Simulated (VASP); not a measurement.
# Results of a VASP single-point calculation on CsI (strained rocksalt)

POSCAR

```
Cs I
 1.0000000000000000
     0.0000000000000000    3.8932108015000000    3.6985502613999999
     3.8932108015000000    0.0000000000000000    3.6985502613999999
     3.8932108015000000    3.8932108015000000    0.0000000000000000
 Cs  I
   1   1
Cartesian
  0.0000000000000000  0.0000000000000000  0.0000000000000000
  3.8932108014999995  3.8932108014999995  3.6985502613999999
```

```yaml
gap_between_bands_v_and_c: 3.94 eV
least_direct_gap: 3.94 eV
```

Band v is the last that the valence electrons fill when counted band by band, and c is the next. Levels in eV from the top of v:

```
point    v−1      v     c   c+1
    Γ  -0.10   0.00  3.94  5.50
    X  -0.18  -0.09  4.35  5.95
    K  -0.32  -0.23  4.97  6.68
    L  -0.47  -0.45  5.90  6.41
    W  -0.32  -0.20  5.59  5.61
```

Q: Which of these levels of theory gave these results?
A. LDA
B. HSE06
C. PBE with spin–orbit coupling
D. PBEsol
E. PBE0
F. PBE
G. r²SCAN

A: F.

The INCAR was:

```
PREC = Accurate
EDIFF = 1E-7
LASPH = .TRUE.
ISIF = 2
NBANDS = 15
NSW = 0
LCHARG = .FALSE.
SIGMA = 0.02
ISMEAR = -1
LREAL = .FALSE.
GGA = PE
ENCUT = 520
NELM = 120
LWAVE = .FALSE.
IBRION = -1
```

The PBE single point behind this (2 atoms in its input) needed 51 s on one MPI rank of Intel Xeon Platinum 8488C. Launch command: `mpirun -np 1 vasp_std`. The host was shared with other jobs, which can slow a run.
